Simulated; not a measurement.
## All-electron card of AgBr

```xyz
2
Lattice="0.0000 3.1565 3.1565 3.1565 0.0000 3.1565 3.1565 3.1565 0.0000" Properties=species:S:1:pos:R:3 pbc="T T T"
Ag    0.0000    0.0000    0.0000
Br    1.5783    1.5783    1.5783
```

Atoms are numbered in the order listed.

The structure comes from a relaxation in the same program, started in the zincblende type, and has space group F-43m. Whether it is a known phase or the ground state wasn't checked.

Methods: DFT, PBE, all-electron LAPW, scalar-relativistic; DFT, PBE, PAW with the program's default frozen-core files, scalar-relativistic.

For LAPW: a Γ-centred 10×10×10 k mesh, Fermi–Dirac smearing of 0.05 eV, basis error target 0.5 meV/atom, no spin polarisation. PAW takes a cutoff of 420 eV at this cell. The runs share mesh, smearing and spin set-up. Values come from LAPW unless marked.

* Pressure at this cell: -0.1 kbar
* Volume per atom: 212.2 bohr³

Q: Löwdin charges (with 0.09 e of the cell spilling out of the atomic basis, so their sizes and signs hang on that basis): what does the calculation give?

A: Ag1 0.54, Br2 -0.45 e.

Q: Give the computed value. Bader charges (from the PAW run).

A: Ag1 +0.44, Br2 -0.44 e.

Q: Band gap: what does the calculation give?

A: 1.13 eV, direct at Γ.

Run times: of two timed runs behind this (inputs of 2 atoms), the shorter took 22 s of wall time and the longer 34 s, on one thread (processor not recorded). The program was a development build.
